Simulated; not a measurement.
## Coordination and Mo-95 quadrupole coupling in Si3Mo5 at a changed volume

Cell: a structure deposited in the COD, relaxed with PBE at fixed cell and then changed (volume scaled by 0.96, ions relaxed).

Space group I4/mcm (No. 140); a = 9.4900, c = 4.8338 Å.

| site | Wyckoff | site symmetry | x | y | z |
| --- | --- | --- | --- | --- | --- |
| Si1 | 4a | 422 | 0.0000 | 0.0000 | 0.2500 |
| Si3 | 8h | m.2m | 0.6676 | 0.1676 | 0.5000 |
| Mo7 | 4b | -42m | 0.5000 | 0.0000 | 0.7500 |
| Mo9 | 16k | m.. | 0.0766 | 0.2237 | 0.0000 |

One atom of each set is listed; the run and its k-mesh use a cell of 16 atoms with edges of 7.13, 7.13, 7.13 Å.

All values are calculated (DFT, PBE, plane waves and PAW, scalar-relativistic, 420 eV cutoff, Γ-centred 8×8×8 k-points, Fermi–Dirac smearing 0.05 eV), not measured.

Q(Mo-95) = -22.00 mb.

Task: Rank these Mo sites by |C_Q|, smallest first.
A. Mo9: 6 Si at 2.49–2.77 Å, 9 Mo at 2.68–3.17 Å
B. Mo7: 10 Mo at 2.42–2.98 Å, 4 Si at 2.55 Å

Result: B (1.69 MHz, η = 0.00), A (2.41 MHz, η = 0.79).

An axis of threefold or higher order runs through Mo7, so V_zz lies along it and η is zero.

With no gap above 0.1 eV, as in a metal, the gradients can converge slowly in k. Without spin–orbit coupling (the program notes it for Mo) the gradients can shift by some per cent, and by up to a factor of two, as the program warns. At this changed cell the PBE pressure is 16 GPa.

Cost: the run behind this (16 atoms in its input) took 33 s of wall time on 4 threads of Intel Xeon Platinum 8375C (Ice Lake), with a peak memory of 1.6 GiB. Launch command: `dft run input.yaml --threads 4 --pin off --max-ram 8192MiB --backend cpu --events-out ev --progress --plain --runs-dir out`. The host was shared with other jobs. The program was a development build.
